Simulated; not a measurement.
## Li: the change of energy above lowest point and pressure with volume per atom

Results calculated with a development build, not measured. Equation of state of a cubic crystal from periodic Kohn-Sham density functional theory without spin; pressure corrected for the finite basis.

Cell of the first row (space group Fm-3m, No. 225):
```
cell vectors (Å)
   0.0000     2.1179     2.1179
   2.1179     0.0000     2.1179
   2.1179     2.1179     0.0000
atoms (fractions of the cell vectors)
Li  0.00000  0.00000  0.00000
```

Settings of every row: formula Li; structure type fcc; functional PBE; spin treatment none; k mesh 22x22x22; occupation method fermi-dirac; occupation width 0.061225619 eV; wave cutoff 420 eV; datasets soft-1 PAW; density cutoff ratio 4.

Limits: a cubic model structure, not a phase known at ambient conditions.

```
row  volume per atom (Å³)  energy above lowest point (meV/atom)  pressure (GPa)
  1                    19                                  3.38           0.942
  2                19.404                                     ?               ?
  3                19.809                                  0.34           0.283
  4                20.213                                     0          -0.006
  5                20.617                                  0.35          -0.271
  6                21.021                                  1.35          -0.514
  7                21.426                                  2.93          -0.737
```

Question: what energy above lowest point and pressure should row 2 give?

Worked fit of energy above lowest point. Take u = (V_r/V)^(2/3) − 1 with V_r = 20.415 Å³ an atom, which is twice the finite (Eulerian) strain; such expansions in the strain, on which the Birch-Murnaghan equation of state is built, carry the rest volume and the bulk modulus. The shown rows have u = 0.04905, 0.02029, 0.00665, -0.00654, -0.01931, -0.03171. Least squares give energy above lowest point = 0.093 − 27.1 × u + 1948.6 × u² − 606 × u³ meV/atom; a parabola predicts inner rows, each left out in turn, worse (root mean square 0.013 against 0.0045 meV/atom). All shown rows lie on it to the printed digit. Its lowest point lies at u = 0.0070, or V = 20.2 Å³ an atom, and the curvature there gives the bulk modulus at fixed shape and fractions, B = (4/9)(1 + u)² E″(u)/V = 13.8 GPa. The withheld row has u = 0.03444, so the fit gives 0.093 − 27.1 × (0.03444) + 1948.6 × (0.03444)² − 606 × (0.03444)³ = 1.45 meV/atom.

The calculation gave 1.45 meV/atom. The fit meets it to the printed digit.

Worked fit of pressure. Take u = (V_r/V)^(2/3) − 1 with V_r = 20.415 Å³ an atom, which is twice the finite (Eulerian) strain; such expansions in the strain, on which the Birch-Murnaghan equation of state is built, carry the rest volume and the bulk modulus. The shown rows have u = 0.04905, 0.02029, 0.00665, -0.00654, -0.01931, -0.03171. Least squares give pressure = −0.1414 + 20.087 × u + 41 × u² − 4.4 × u³ GPa; a parabola predicts inner rows, each left out in turn, worse (root mean square 8.8e-05 against 4.2e-05 GPa). All shown rows lie on it to the printed digit. The pressure vanishes at u = 0.0069, or V = 20.2 Å³ an atom, and there the bulk modulus at fixed shape and fractions is B = −V dP/dV = (2/3)(1 + u) dP/du = 13.9 GPa. The withheld row has u = 0.03444, so the fit gives −0.1414 + 20.087 × (0.03444) + 41 × (0.03444)² − 4.4 × (0.03444)³ = 0.599 GPa.

The calculation gave 0.598 GPa. The fit lies 0.001 GPa (0.06 % of the column's range) above it, one unit of the last digit.
